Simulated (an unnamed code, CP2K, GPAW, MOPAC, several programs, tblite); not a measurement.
What each method gives for MgBr₂ (3R-MoS2 type)

MgBr₂, 3R-MoS2 type, relaxed with r2SCAN+rVV10 in the unnamed code, was computed with several methods. It is trigonal, R3m (No. 160); conventional cell a = 3.723 Å, c = 19.899 Å, 26.54 Å³ an atom. Mg is surrounded by 6 Br at 2.72 Å; Br is surrounded by 3 Mg at 2.72 Å. No spin polarisation. The prototype was imposed, so other structures may be more stable.

```
Mg Br
1.0
     1.86147    1.07472    6.63310
    -1.86147    1.07472    6.63310
     0.00000   -2.14944    6.63310
Mg Br
1 2
Direct
  0.00000 0.00000 0.00000
  0.41688 0.41688 0.41688
  0.24979 0.24979 0.24979
```

Gaps and times are for a single point on this cell; volume and bulk modulus come from each method's own relaxation or energy curve at fixed shape, which is too stiff where a cell has free coordinates or axes. Times are rough, from shared hosts (Arm Neoverse V1), and each method has its own mesh and cell size. A double dagger marks a value from a curve with shape and coordinates held. PM6 (MOPAC), PM7 (MOPAC), GFN1-xTB (tblite), GFN2-xTB (tblite) treat a cluster of cells at its zone centre, which samples few k points: where these miss a band edge, the gap comes out too large for that reason alone. Gaps from k meshes are read at a limited set of points (mesh, symmetry points, PBE's band edges), so each method's own least gap may be somewhat smaller. xTB and the PM methods were fitted mostly to molecules, and can miss a solid's gap by electronvolts. Minimal bases can be far off for gaps. Curves at held shape can't give the bulk modulus of a layered or molecular crystal, so none is listed. GLLB-SC's gap includes the derivative discontinuity. d marks a direct gap, i an indirect one (no mark: not told apart), a dash a value that wasn't computed or didn't pass its checks.

```
                              method              kind  gap (eV)  own volume (Å³/atom)  bulk modulus (GPa)  atoms computed  processor time
light PBE (260 eV and a coarse mesh)  light plane-wave    3.53 i                     –                   –               3             2 s
                   GFN1-xTB (tblite)     tight binding      2.10                27.85‡                   –              81               –
                         PM6 (MOPAC)    semi-empirical      5.62                     –                   –              81               –
                                 PBE         semilocal    3.50 i                     –                   –               3            12 s
                   GFN2-xTB (tblite)     tight binding      4.65                27.41‡                   –              81               –
                         PM7 (MOPAC)    semi-empirical      6.94                27.68‡                   –              81               –
              PBE/single zeta (GPAW)       small basis    3.07 i                     –                   –               3               –
                              r2SCAN         semilocal    4.26 i                     –                   –               3            29 s
                      PBE/SZV (CP2K)       small basis    2.07 i                     –                   –               3               –
                     PBE/DZVP (CP2K)       small basis    3.42 i                     –                   –               3               –
                      GLLB-SC (GPAW)   model potential      6.31                     –                   –               3               –
```

Against r2SCAN (4.26 eV) and with closed or daggered gaps left aside, the nearest gap at the points sampled is that of GFN2-xTB (tblite) (+0.39 eV) and the farthest that of PM7 (MOPAC) (+2.68 eV). r2SCAN is only a yardstick of convenience: semilocal gaps usually lie below measured ones, which GLLB-SC and hybrids aim to mend.

The runs are scalar-relativistic, without spin-orbit coupling.
